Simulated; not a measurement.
# Structures of Ba$_{3}$Zn: which is lowest?

Plane-wave DFT with scalar-relativistic PAW potentials, cutoff 420 eV, Γ-centred meshes chosen by cell and gap, Gaussian smearing with energies taken to zero width. Every cell was relaxed (cell and atoms) in a run of its own, within the symmetry of its start. Functional: PBE.

Relaxed structures (starts from databases or built by putting these elements on another compound's sites):
A. P6_3/mmc, 8 atoms in the computed cell, a = 6.248 Å, c = 10.930 Å; sites (symmetry × multiplicity) Ba -6m2 × 2 + 3m. × 4, Zn -6m2 × 2; start: built
B. Pm-3m, 4 atoms in the computed cell, a = 5.658 Å; sites (symmetry × multiplicity) Ba 4/mm.m × 3, Zn m-3m × 1; start: built

Q: Rank them by energy. Could pressure change the order?

A:
```csv
structure,group,E − E(lowest) (meV/atom),V (Å³/atom),gap on mesh (eV)
A,P6_3/mmc,0.0,46.19,0.00
B,Pm-3m,83,45.29,0.00
```

A is lowest, 83 meV/atom under B. The two lowest differ in volume by under 3 %, too little for a first-order estimate of what pressure does to that pair (other pairs aren't weighed here); with rigid cells even 3 % in favour of the higher one would need about 10 GPa. Other structures may lie lower than all of these, and vibrations aren't counted.

Spin-orbit coupling is left out, which matters for the bands of heavy elements.

Run times: of two timed runs behind this (PBE cell relaxation; inputs of 4 to 8 atoms), the shorter took 47 s of wall time and the longer 3.1 min, on one thread of Arm Neoverse V1. Launch command: `dft run input.yaml --threads 1 --pin off --max-ram 2560MiB --backend cpu --events-out ev --progress --plain --runs-dir out`. The hosts were shared with other jobs. The program was a development build.
